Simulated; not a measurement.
Computed with DFT PBE, scalar-relativistic, plane waves, PAW. Cutoff 420 eV, Γ-centred meshes of about 0.25 Å⁻¹ or finer for metals and 0.3 Å⁻¹ for insulators (2π included), Gaussian smearing. No spin polarisation.

These are static total energies at zero pressure.

Compare these two cells of In3B2H3, each relaxed at this level.

1. Space group Cmmm (No. 65), orthorhombic, a = 4.563 Å, b = 5.416 Å, c = 9.336 Å. In on a site of symmetry mm2 has 1 H at 2.40 Å, 2 B at 2.81 Å, 4 H at 2.98 Å, 2 In at 3.22 Å and 6 In at 3.53–3.54 Å; In on a site of symmetry mmm has 4 In at 3.22 Å and 8 In at 3.53–3.54 Å; around B lie 3 H at 1.39–1.48 Å and 1 B at 1.61 Å; around H on a site of symmetry 2/m lie 2 B at 1.39 Å and 2 H at 1.77 Å; H on a site of symmetry mmm has 2 B at 1.48 Å, 4 H at 1.77 Å and 2 In at 2.40 Å.

2. Space group P-6m2 (No. 187), hexagonal, a = 6.241 Å, c = 5.209 Å. Around In lie 2 B at 2.55 Å, 2 H at 2.72 Å, 2 In at 3.03 Å and 2 In at 3.22 Å; around B lie 3 H at 1.37 Å, 1 B at 1.70 Å and 3 In at 2.55 Å; around H lie 2 B at 1.37 Å, 2 H at 1.86 Å and 2 In at 2.72 Å.

Task: Which form is favoured at zero pressure, and by what margin per atom?

Result: Cell 1 is lower, by 37 meV/atom. Cell 1 has space group Cmmm (No. 65), 14.4 Å³/atom and no gap on its mesh; cell 2 has space group P-6m2 (No. 187), 22.0 Å³/atom and no gap. The shortest distance is 1.39 Å (B–H) in cell 1 and 1.37 Å (B–H) in cell 2. Cell 1 and cell 2 both hold B–B pairs. The denser one is the lower, and pressure would at first widen the difference. Even the lower one lies +0.50 eV/atom against the reference forms of the elements (uncorrected), so neither is stable at this level. Both come from trial cells of a structure search, whose lowest cell (P1, 15.6 Å³/atom) lies 0.35 eV/atom below the lower of the two.

With hydrogen, zero-point motion can shift such differences by 10 meV/atom or more. Cell 1 has imaginary phonons (to 1800i cm⁻¹), so it is a saddle point at this level. Other cells relaxed within their symmetry can be saddle points. Some candidate types were left out of the draw beforehand, so a known form may be missing.

Wall times, where recorded: PBE cell relaxation (3 runs, 8 atoms), 2.2 to 7 min each on 1 to 4 threads; PBE phonon run, 15 min on 3 threads. They ran on Intel Xeon at 2.7 GHz. Launch command of the longest: `dft run input.yaml --threads 3 --pin off --max-ram 7680MiB --backend cpu --events-out ev --progress --plain --runs-dir out`. The times give a sense of scale, and aren't a controlled comparison. The hosts were shared, so the times are rough. The program was a development build.
